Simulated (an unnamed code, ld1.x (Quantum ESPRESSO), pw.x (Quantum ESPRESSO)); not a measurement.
## From atom to crystal: ultrasoft potential for aluminium

- Element: aluminium (Al)
- Generator: ld1.x (Quantum ESPRESSO) 7.5
- Type: ultrasoft
- Functional: PBE
- Relativity: scalar-relativistic
- Frozen core: [Ne]
- Valence charge: 3
- Reference configuration: 3s2 3p1
- Partial waves: 3s (bound): rcut 1.35, rcutus 1.90 bohr; 3s channel at 0.4 Ry: rcut 1.35, rcutus 1.90 bohr; 3p (bound): rcut 2.25, rcutus 2.60 bohr; 3p channel at 0.75 Ry: rcut 2.25, rcutus 2.60 bohr
- Local potential: all-electron potential smoothed inside 1.55 bohr (lloc = -2)
- Core correction: Bessel-smoothed model core inside 1.90 bohr
- Augmentation charge: PSQ, inside the norm-conserving radii

Crystal test: fcc Al in pw.x 7.5, no spin, 14³ k-points, Fermi–Dirac smearing 0.01 Ry, cutoffs 40/320 Ry. The reference is all-electron LAPW (unnamed code) with the same functional, mesh and smearing; V0 and B0 come from Birch–Murnaghan fits to the pressures at five volumes. Errors are pseudo minus all-electron; Δ is the rms difference of the E(V) curves that follow from these fits, minima aligned, over ±6 % about the mean V0. Mesh and smearing are coarse, so the numbers serve the comparison and aren't converged zero-temperature values; the lattice is a test structure that the element need not adopt.

All-electron: a0 = 4.040 Å (V0 = 16.49 Å³/atom), B0 = 76.6 GPa.

Problem. How far does the potential miss the all-electron equation of state?

Solution. mean pressure error (GPa): +2.25; a0 (Å): 4.079; a0 error (%): +0.95; B0 error (%): -3.8; Δ (meV/atom): 7.8. This is a poor potential for the solid.

```json
{"V (Å³/atom)": "15.701", "P all-electron (GPa)": "4.22", "P pseudo (GPa)": "6.87"}
{"V (Å³/atom)": "16.114", "P all-electron (GPa)": "1.87", "P pseudo (GPa)": "4.30"}
{"V (Å³/atom)": "16.527", "P all-electron (GPa)": "-0.17", "P pseudo (GPa)": "2.06"}
{"V (Å³/atom)": "16.940", "P all-electron (GPa)": "-1.94", "P pseudo (GPa)": "0.12"}
{"V (Å³/atom)": "17.353", "P all-electron (GPa)": "-3.46", "P pseudo (GPa)": "-1.57"}
```

Problem. At the middle volume, how do free energy and pressure move when the wave cutoff is lowered (ecutrho held at 320 Ry)?

Solution.

```csv
cutoff (Ry),shift of F (meV/atom),shift of P (GPa)
18,+3.0,-0.03
24,+0.6,+0.00
32,+0.4,-0.00
```

The run at the middle volume (104 k-points, 5 iterations) took about 4.6 s on one core of a shared host (Neoverse-V1, 32 threads, 247 GiB, load 30).
